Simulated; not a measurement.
**InTe (Fm-3m): all-electron equation of state**

Aim: an all-electron equation of state, for InTe (Fm-3m), run from a script.

All numbers are computed with an electronic-structure code, driven from Python. Level of theory: DFT PBEsol, all-electron LAPW.

### Step 1. The structure

The structure is cubic, space group Fm-3m (No. 225). The conventional cell has a = 6.160 Å, b = 6.160 Å, c = 6.160 Å, α = 90.00°, β = 90.00°, γ = 90.00°. Around In (site symmetry m-3m) lie 6 Te at 3.08 Å. Te (site symmetry m-3m) has 6 In at 3.08 Å as nearest neighbours.

The script holds or builds the structure itself.

### Step 2. Script

eos_lapw_inte.py

```python
"""All-electron equation of state of InTe."""

import dft as az
from ase.eos import EquationOfState
from ase.units import GPa
import numpy as np

SMEARING = "fermi_dirac"
WIDTH_EV = 0.1
KGRID = (7, 7, 7)

VECTORS = np.array([
    [0.0, 3.08, 3.08],
    [3.08, 0.0, 3.08],
    [3.08, 3.08, 0.0],
])
SITES = [
    ("In", (0.0, 0.0, 0.0)),
    ("Te", (0.5, 0.5, 0.5)),
]


def crystal_on(cell):
    crystal = az.Crystal(lattice=az.Lattice.of(cell))
    for symbol, position in SITES:
        crystal = crystal.atom(symbol, position)
    return crystal


def main() -> None:
    volumes, energies = [], []
    for scale in np.linspace(0.94, 1.06, 5):
        cell = VECTORS * scale ** (1 / 3)
        calc = (
            crystal_on(cell).calculation()
            .functional(az.Functional.PBESOL)
            .occupations(SMEARING, width=WIDTH_EV)
            .kpoints(*KGRID)
            .pseudopotentials("all_electron", lapw=True, basis_error=0.001)
        )
        summary = calc.run().report
        volumes.append(abs(np.linalg.det(cell)) / len(SITES))
        energies.append(summary["free_energy_ev"] / len(SITES))
        print(f"{scale:.3f} {volumes[-1]:9.4f} A^3/atom {energies[-1]:16.5f} eV/atom  +- {1000 * summary['lapw_basis_errors']['total_ev_per_atom']:.2f} meV")
    v0, e0, bulk = EquationOfState(volumes, energies, eos="birchmurnaghan").fit()
    print(f"V0 = {v0:.4f} A^3/atom, B0 = {bulk / GPa:.1f} GPa")


if __name__ == "__main__":
    main()
```

### Step 3. What the engine is handed

The engine receives this input (first run):

```yaml
crystal:
  lattice:
    - [0.0, 3.0171252148439294, 3.0171252148439294]
    - [3.0171252148439294, 0.0, 3.0171252148439294]
    - [3.0171252148439294, 3.0171252148439294, 0.0]
  atoms:
    - { symbol: In, position: [0.0, 0.0, 0.0] }
    - { symbol: Te, position: [0.5, 0.5, 0.5] }
kpoints:
  mp_grid:
    grid: [7, 7, 7]
hamiltonian:
  xc: pbesol
  pseudopotentials:
    kind: all_electron
    lapw:
      basis_error: 0.001
scf:
  occupations:
    method: fermi_dirac
    width: 0.1
```

### Step 4. Launch

Started as:

```bash
python eos_lapw_inte.py
```

The program printed:

```text
0.940   27.4650 A^3/atom    -172390.00962 eV/atom  +- 0.33 meV
0.970   28.3416 A^3/atom    -172390.02482 eV/atom  +- 0.33 meV
1.000   29.2181 A^3/atom    -172390.03059 eV/atom  +- 0.33 meV
1.030   30.0947 A^3/atom    -172390.02838 eV/atom  +- 0.34 meV
1.060   30.9712 A^3/atom    -172390.01947 eV/atom  +- 0.34 meV
V0 = 29.3983 A^3/atom, B0 = 46.8 GPa
```

It took 24 s on 1 thread of Intel Xeon 6975P-C (Granite Rapids), shared host; peak memory 0.4 GiB.

### Step 5. Inputs of later runs

The engine's inputs for some of the other runs:

Run 2, against run 1:

```diff
@@ -3,3 +3,3 @@
-    - [0.0, 3.0171252148439294, 3.0171252148439294]
-    - [3.0171252148439294, 0.0, 3.0171252148439294]
-    - [3.0171252148439294, 3.0171252148439294, 0.0]
+    - [0.0, 3.0488867616873185, 3.0488867616873185]
+    - [3.0488867616873185, 0.0, 3.0488867616873185]
+    - [3.0488867616873185, 3.0488867616873185, 0.0]
```

Run 4, against run 1:

```diff
@@ -3,3 +3,3 @@
-    - [0.0, 3.0171252148439294, 3.0171252148439294]
-    - [3.0171252148439294, 0.0, 3.0171252148439294]
-    - [3.0171252148439294, 3.0171252148439294, 0.0]
+    - [0.0, 3.1104970328738797, 3.1104970328738797]
+    - [3.1104970328738797, 0.0, 3.1104970328738797]
+    - [3.1104970328738797, 3.1104970328738797, 0.0]
```

Run 5, against run 1:

```diff
@@ -3,3 +3,3 @@
-    - [0.0, 3.0171252148439294, 3.0171252148439294]
-    - [3.0171252148439294, 0.0, 3.0171252148439294]
-    - [3.0171252148439294, 3.0171252148439294, 0.0]
+    - [0.0, 3.1404074930604264, 3.1404074930604264]
+    - [3.1404074930604264, 0.0, 3.1404074930604264]
+    - [3.1404074930604264, 3.1404074930604264, 0.0]
```

Lines on the test bed's own set-up are left out of the output.

### Step 6. The engine's runs

The 5 runs, in the order started:

| run | volume (Å³/atom) | energy from run 3 (meV/atom) | SCF cycles | CPU time (s) |
| --- | --- | --- | --- | --- |
| 1 | 27.465 | 20.97 | 7 | 3.8 |
| 2 | 28.342 | 5.77 | 7 | 5.8 |
| 3 | 29.218 | 0.00 | 7 | 4.6 |
| 4 | 30.095 | 2.21 | 7 | 4.3 |
| 5 | 30.971 | 11.12 | 7 | 3.5 |

Energies are free energies F = E - TS of the smeared occupations. 

### Step 7. Outcome

```
                      quantity           value
                 runs compared               5
               range of energy  20.97 meV/atom
lowest point, volume (Å³/atom)          29.218
      equilibrium volume (fit)   29.39 Å³/atom
            bulk modulus (fit)          47 GPa
```

A third-order Birch-Murnaghan fit through the 5 points has its minimum at 29.39 Å³ an atom, 0.6 % above the typed cell, with a bulk modulus of 47 GPa and dB/dP = 4.7. From that minimum the energy rises by 21.1 meV an atom on the compressed side and 11.3 meV on the expanded side. Reading the output:
- All-electron totals depend on functional, relativistic treatment and basis; only differences at equal settings carry meaning.
- The mesh is modest for a metal, so energies can be off by several to tens of meV an atom and pressures by half a GPa or more; differences at equal mesh fare better.
